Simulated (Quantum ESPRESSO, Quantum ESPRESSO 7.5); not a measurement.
# AlN(10-10), stepped through the number of layers

What law, if any, do the results for AlN(10-10) follow against the number of layers?

Calculated with Quantum ESPRESSO 7.5; plane-wave DFT, PBE, GBRV ultrasoft pseudopotentials.

**1. The starting structure**

It takes space group P6_3mc (No. 186, hexagonal). Conventional cell: a = 3.130 Å, b = 3.130 Å, c = 5.020 Å, α = 90.00°, β = 90.00°, γ = 120.00°. Nearest to Al lie 4 N at 1.90 to 1.92 Å. Nearest to N lie 4 Al at 1.90 to 1.92 Å. Farther neighbours and most contacts between anions are not listed.

Set-up: Free-standing symmetric slabs with 16 Å of vacuum in the starting cell; all atoms relax without a field to tight forces. A sawtooth field of 0.1 V/Å with dipole correction is then applied with the ions held (f1) and with the ions free (r1). Fixed occupations. The slabs take the lattice constants of the bulk relaxed by the same program.

Members 4 and 5 took the same steps and show in the table alone.

**2. Relaxing cell and ions of the reference**

The bulk crystal is relaxed in cell and atoms; the members are built on its lattice constants.

ref.vc.in

```
&control
  prefix = 'ref.vc'
  outdir = './out'
  pseudo_dir = './pseudo'
  nstep = 40
  forc_conv_thr = 0.0003
  calculation = 'vc-relax'
/
&system
  ibrav = 0
  nat = 8
  ntyp = 2
  ecutwfc = 50
  ecutrho = 250
  occupations = 'smearing'
  smearing = 'fd'
  degauss = 0.002
/
&electrons
  conv_thr = 1e-09
  mixing_beta = 0.4
  electron_maxstep = 120
/
&ions
/
&cell
  press_conv_thr = 0.3
/
ATOMIC_SPECIES
  Al  26.9815  al_pbe_v1.uspp.F.UPF
  N   14.0070  n_pbe_v1.2.uspp.F.UPF
CELL_PARAMETERS angstrom
  3.13000000000000 0.00000000000000 0.00000000000000
  0.00000000000000 5.02000000000000 0.00000000000000
  0.00000000000000 0.00000000000000 5.42131902769059
ATOMIC_POSITIONS crystal
  Al  0.500000000000 0.500000000000 0.166666666700
  N   0.500000000000 0.882000000000 0.166666666700
  Al  0.000000000000 0.000000000000 0.333333333300
  N   0.000000000000 0.382000000000 0.333333333300
  Al  0.000000000000 0.500000000000 0.666666666700
  N   0.000000000000 0.882000000000 0.666666666700
  Al  0.500000000000 0.000000000000 0.833333333300
  N   0.500000000000 0.382000000000 0.833333333300
K_POINTS automatic
  7 5 4 0 0 0
```

Started as:

```bash
$ OMP_NUM_THREADS=1 mpirun -n 4 pw.x -nk 4 -in ref.vc.in > ref.vc.out
```

Log:

```text
Program PWSCF v.7.5 starts
[citation notice left out]

     Parallel version (MPI & OpenMP), running on       4 processor cores
     Number of MPI processes:                 4
     Threads/MPI process:                     1

     MPI processes distributed on     1 nodes
[...]
Current dimensions of program PWSCF are:
     Max number of different atomic species (ntypx) = 10
     Max number of k-points (npk) =  40000
     Max angular momentum in pseudopotentials (lmaxx) =  4
     Found identity + (  0.5000  0.0000  0.5000) symmetry
     This is a supercell, fractional translations are disabled
     Message from routine setup:
     using ibrav=0 with symmetry is DISCOURAGED, use correct ibrav instead

     K-points division:     npool     =       4
     Subspace diagonalization in iterative solution of the eigenvalue problem:
     a serial algorithm will be used

     G-vector sticks info
     --------------------
     sticks:   dense  smooth     PW     G-vecs:    dense   smooth      PW
     Sum        1115     905    265                38341    27427    4389

     Using Slab Decomposition

     bravais-lattice index     =            0
     lattice parameter (alat)  =       5.9148  a.u.
     unit-cell volume          =     574.8435 (a.u.)^3
     number of atoms/cell      =            8
     number of atomic types    =            2
     number of electrons       =        32.00
     number of Kohn-Sham states=           20
     kinetic-energy cutoff     =      50.0000  Ry
     charge density cutoff     =     250.0000  Ry
     scf convergence threshold =      1.0E-09
     mixing beta               =       0.4000
     number of iterations used =            8  plain     mixing
     energy convergence thresh.=      1.0E-04
     force convergence thresh. =      3.0E-04
     press convergence thresh. =      3.0E-01
     Exchange-correlation= SLA  PW   PBE  PBE
                           (   1   4   3   4   0   0   0)
     nstep                     =           40

     celldm(1)=   5.914843  celldm(2)=   0.000000  celldm(3)=   0.000000
     celldm(4)=   0.000000  celldm(5)=   0.000000  celldm(6)=   0.000000

     crystal axes: (cart. coord. in units of alat)
               a(1) = (   1.000000   0.000000   0.000000 )
               a(2) = (   0.000000   1.603834   0.000000 )
               a(3) = (   0.000000   0.000000   1.732051 )

     reciprocal axes: (cart. coord. in units 2 pi/alat)
               b(1) = (  1.000000  0.000000  0.000000 )
               b(2) = (  0.000000  0.623506  0.000000 )
               b(3) = (  0.000000  0.000000  0.577350 )

     PseudoPot. # 1 for Al read from file:
     ./pseudo/al_pbe_v1.uspp.F.UPF
     Pseudo is Ultrasoft + core correction, Zval =  3.0
     Generated by new atomic code, or converted to UPF format
     Using radial grid of  893 points,  3 beta functions with:
                l(1) =   0
                l(2) =   1
                l(3) =   2
     Q(r) pseudized with  8 coefficients,  rinner =    0.900   0.900   0.900
                                                       0.900   0.900

     PseudoPot. # 2 for N  read from file:
     ./pseudo/n_pbe_v1.2.uspp.F.UPF
     Pseudo is Ultrasoft + core correction, Zval =  5.0
     Generated by new atomic code, or converted to UPF format
     Using radial grid of  729 points,  4 beta functions with:
                l(1) =   0
                l(2) =   0
                l(3) =   1
                l(4) =   1
     Q(r) pseudized with  8 coefficients,  rinner =    0.900   0.900   0.900

     atomic species   valence    mass     pseudopotential
     Al                3.00    26.98150     Al( 1.00)
     N                 5.00    14.00700     N ( 1.00)

      2 Sym. Ops. (no inversion) found

   Cartesian axes

     site n.     atom                  positions (alat units)
         1        Al     tau(   1) = (   0.5000000   0.8019169   0.2886751  )
         2        N      tau(   2) = (   0.5000000   1.4145815   0.2886751  )
         3        Al     tau(   3) = (   0.0000000   0.0000000   0.5773503  )
         4        N      tau(   4) = (   0.0000000   0.6126645   0.5773503  )
         5        Al     tau(   5) = (   0.0000000   0.8019169   1.1547005  )
         6        N      tau(   6) = (   0.0000000   1.4145815   1.1547005  )
         7        Al     tau(   7) = (   0.5000000   0.0000000   1.4433757  )
         8        N      tau(   8) = (   0.5000000   0.6126645   1.4433757  )

     number of k points=    44  Fermi-Dirac smearing, width (Ry)=  0.0020
                       cart. coord. in units 2pi/alat
        k(    1) = (   0.0000000   0.0000000   0.0000000), wk =   0.0142857
        k(    2) = (   0.0000000   0.0000000   0.1443376), wk =   0.0285714
        k(    3) = (   0.0000000   0.0000000  -0.2886751), wk =   0.0142857
        k(    4) = (   0.0000000   0.1247012   0.0000000), wk =   0.0285714
        k(    5) = (   0.0000000   0.1247012   0.1443376), wk =   0.0285714
        k(    6) = (   0.0000000   0.1247012  -0.2886751), wk =   0.0285714
        k(    7) = (   0.0000000   0.2494024   0.0000000), wk =   0.0285714
        k(    8) = (   0.0000000   0.2494024   0.1443376), wk =   0.0285714
        k(    9) = (   0.0000000   0.2494024  -0.2886751), wk =   0.0285714
        k(   10) = (   0.1428571   0.0000000   0.0000000), wk =   0.0285714
[...]
k(   44) = (  -0.4285714   0.2494024  -0.1443376), wk =   0.0571429

     Dense  grid:    38341 G-vectors     FFT dimensions: (  30,  48,  54)

     Smooth grid:    27427 G-vectors     FFT dimensions: (  27,  45,  48)

     Estimated max dynamical RAM per process >      52.10 MB

     Estimated total dynamical RAM >     180.34 MB

     Initial potential from superposition of free atoms

     starting charge      31.9901, renormalised to      32.0000
     Starting wfcs are   32 randomized atomic wfcs

     total cpu time spent up to now is        1.2 secs

     per-process dynamical memory:    42.7 Mb

     Self-consistent Calculation

     iteration #  1     ecut=    50.00 Ry     beta= 0.40
     Davidson diagonalization with overlap
     ethr =  1.00E-02,  avg # of iterations =  2.9

     total cpu time spent up to now is        2.6 secs

     total energy              =    -107.68307130 Ry
     estimated scf accuracy    <       2.40015672 Ry

     iteration #  2     ecut=    50.00 Ry     beta= 0.40
[...]
total energy              =    -108.20153034 Ry
     estimated scf accuracy    <       0.06407423 Ry

     iteration #  3     ecut=    50.00 Ry     beta= 0.40
[...]
End of self-consistent calculation

[...]
the Fermi energy is     9.3955 ev

!    total energy              =    -108.20366286 Ry
     estimated scf accuracy    <          6.0E-12 Ry
     smearing contrib. (-TS)   =       0.00000000 Ry
     internal energy E=F+TS    =    -108.20366286 Ry

     The total energy is F=E-TS. E is the sum of the following terms:
     one-electron contribution =      -5.27789064 Ry
     hartree contribution      =      22.96938029 Ry
     xc contribution           =     -39.51242634 Ry
     ewald contribution        =     -86.38272617 Ry

     convergence has been achieved in   5 iterations

     Forces acting on atoms (cartesian axes, Ry/au):

     atom    1 type  1   force =     0.00000000    0.00023993   -0.00000042
     atom    2 type  2   force =     0.00000000   -0.00023993    0.00000480
     atom    3 type  1   force =     0.00000000    0.00023993    0.00000042
     atom    4 type  2   force =     0.00000000   -0.00023994   -0.00000480
     atom    5 type  1   force =     0.00000000    0.00023993   -0.00000042
     atom    6 type  2   force =     0.00000000   -0.00023993    0.00000480
     atom    7 type  1   force =     0.00000000    0.00023993    0.00000042
     atom    8 type  2   force =     0.00000000   -0.00023993   -0.00000480

     Total force =     0.000679     Total SCF correction =     0.000006

     Computing stress (Cartesian axis) and pressure

          total   stress  (Ry/bohr**3)                   (kbar)     P=       -0.13
  -0.00000347   0.00000000   0.00000000           -0.51        0.00        0.00
   0.00000000   0.00000429  -0.00000000            0.00        0.63       -0.00
   0.00000000  -0.00000000  -0.00000354            0.00       -0.00       -0.52

     Energy error            =      2.1E-06 Ry
     Gradient error          =      2.4E-04 Ry/Bohr
     Cell gradient error     =      6.3E-01 kbar

     number of scf cycles    =   3
     number of bfgs steps    =   2

     enthalpy           old  =    -108.2036607681 Ry
     enthalpy           new  =    -108.2036628628 Ry

     CASE: enthalpy          _new < enthalpy          _old

     new trust radius        =       0.0006756488 bohr
     new conv_thr            =            1.0E-11 Ry

     new unit-cell volume =    575.88414 a.u.^3 (    85.33723 Ang^3 )
     density =      3.19031 g/cm^3

CELL_PARAMETERS (angstrom)
   3.132186445   0.000000000   0.000000000
   0.000000000   5.022130200   0.000000002
   0.000000000   0.000000003   5.425039984

ATOMIC_POSITIONS (crystal)
Al               0.5000000000        0.5002591686        0.1666664400
N                0.5000000000        0.8817408316        0.1666683081
Al               0.0000000000        0.0002591685        0.3333335596
N                0.0000000000        0.3817408327        0.3333316915
Al               0.0000000000        0.5002591681        0.6666664408
N                0.0000000000        0.8817408312        0.6666683087
Al               0.5000000000        0.0002591681        0.8333335598
N                0.5000000000        0.3817408313        0.8333316913

[...]
NEW-OLD atomic charge density approx. for the potential
     New effective cutoffs (rho, wfc):  249.71   49.95

     total cpu time spent up to now is       38.4 secs

     per-process dynamical memory:    51.8 Mb

[...]
!    total energy              =    -108.20366402 Ry
[...]
Total force =     0.000329     Total SCF correction =     0.000003
[...]
number of bfgs steps    =   3
[...]
new trust radius        =       0.0010133360 bohr
[...]
!    total energy              =    -108.20366479 Ry
[...]
Total force =     0.000013     Total SCF correction =     0.000003
[...]
Self-consistent Calculation

     iteration #  1     ecut=    50.00 Ry     beta= 0.40
     Davidson diagonalization with overlap
     ethr =  1.00E-06,  avg # of iterations = 12.6

     total cpu time spent up to now is       59.3 secs

     total energy              =    -107.69905608 Ry
     estimated scf accuracy    <       2.37568620 Ry

[...]
iteration # 15     ecut=    50.00 Ry     beta= 0.40
[...]
End of self-consistent calculation

          k = 0.0000 0.0000 0.0000 (  3455 PWs)   bands (ev):

    -8.1924  -6.2583  -6.0883  -5.5780   0.9593   1.5003   2.7593   3.5808
     4.8223   5.1418   6.0561   6.0563   6.2144   6.7143   6.7143   6.9075
    10.9170  12.6399  12.6624  13.3554

          k = 0.0000-0.0000 0.1443 (  3453 PWs)   bands (ev):

    -7.9982  -6.7231  -5.9796  -5.5377   1.1924   2.0458   2.8393   3.2665
     4.9649   5.1915   5.7678   5.8142   5.8848   6.2985   6.6706   6.8147
    11.7518  12.8919  13.1687  14.0878

          k = 0.0000 0.0000-0.2885 (  3460 PWs)   bands (ev):

    -7.4562  -7.4562  -5.7231  -5.7231   1.8616   1.8616   3.4816   3.4816
     4.4603   4.4603   5.3473   5.3473   6.4668   6.4668   6.4977   6.4977
    12.9261  12.9261  14.3672  14.3673

          k = 0.0000 0.1246-0.0000 (  3447 PWs)   bands (ev):

    -8.0430  -6.3730  -6.1874  -5.6330   1.3159   1.4793   2.2788   4.1116
     4.9328   5.5746   6.0518   6.0768   6.1159   6.1160   6.6483   6.6484
    11.5963  12.0541  12.7155  13.4430

          k = 0.0000 0.1246 0.1443 (  3438 PWs)   bands (ev):

    -7.8527  -6.6203  -6.2472  -5.6611   1.6622   1.7554   2.7208   3.7259
     5.0717   5.2379   5.5139   5.8887   5.9610   6.1443   6.5372   6.5807
    12.1977  12.3690  13.1434  14.1548

          k = 0.0000 0.1246-0.2885 (  3452 PWs)   bands (ev):

    -7.3243  -7.3243  -5.9368  -5.9368   2.0699   2.0699   3.6808   3.6808
     4.2480   4.2480   5.4422   5.4422   6.3618   6.3618   6.3693   6.3693
    12.8008  12.8008  14.2796  14.2796

[...]
the Fermi energy is     9.3967 ev

!    total energy              =    -108.20367260 Ry
     estimated scf accuracy    <          2.1E-12 Ry
     smearing contrib. (-TS)   =       0.00000000 Ry
     internal energy E=F+TS    =    -108.20367260 Ry

     The total energy is F=E-TS. E is the sum of the following terms:
     one-electron contribution =      -5.27671436 Ry
     hartree contribution      =      22.96883716 Ry
     xc contribution           =     -39.51251841 Ry
     ewald contribution        =     -86.38327698 Ry

     convergence has been achieved in  15 iterations

     Forces acting on atoms (cartesian axes, Ry/au):

     atom    1 type  1   force =     0.00000000    0.00000440   -0.00000160
     atom    2 type  2   force =     0.00000000   -0.00000440    0.00000283
     atom    3 type  1   force =     0.00000000    0.00000440    0.00000160
     atom    4 type  2   force =     0.00000000   -0.00000440   -0.00000283
     atom    5 type  1   force =     0.00000000    0.00000440   -0.00000160
     atom    6 type  2   force =     0.00000000   -0.00000440    0.00000283
     atom    7 type  1   force =     0.00000000    0.00000440    0.00000160
     atom    8 type  2   force =     0.00000000   -0.00000440   -0.00000283

     Total force =     0.000014     Total SCF correction =     0.000000

     Computing stress (Cartesian axis) and pressure

          total   stress  (Ry/bohr**3)                   (kbar)     P=       -0.05
  -0.00000106   0.00000000   0.00000000           -0.16        0.00        0.00
   0.00000000   0.00000106  -0.00000000            0.00        0.16       -0.00
   0.00000000  -0.00000000  -0.00000106            0.00       -0.00       -0.16

[...]
=------------------------------------------------------------------------------=
   JOB DONE.
=------------------------------------------------------------------------------=
```

It took 79 s on 4 MPI ranks of Arm Neoverse V1, shared host; peak memory 0.34 GiB; 5.3 min of CPU time.

Little changed from the start: no atom moved by 0.005 Å and no cell edge by 0.1 %.

 The last row is no step: it is a fresh SCF in the final cell with a new plane-wave basis, -0 meV from the row before.

Numbers from this step:

```
free energy  : -1472.1860 eV
Fermi energy : 9.397 eV
```

[end of part 1 of 10]

[Logs are printed without paths, hosts, clocks, repeated set-up lines and the standing remarks that a program may print on its own settings, such as how far it seeks lower states.]

[Hosts, paths, dates, database ids (printed as entryN), source tags and the programs' standing remarks are cut or masked in the printed files.]

[Maps of the electrostatic potential energy from the unnamed code leave out the sawtooth potential of an applied field or a dipole correction, so their vacuum need not be flat; planar profiles and work functions include it.]
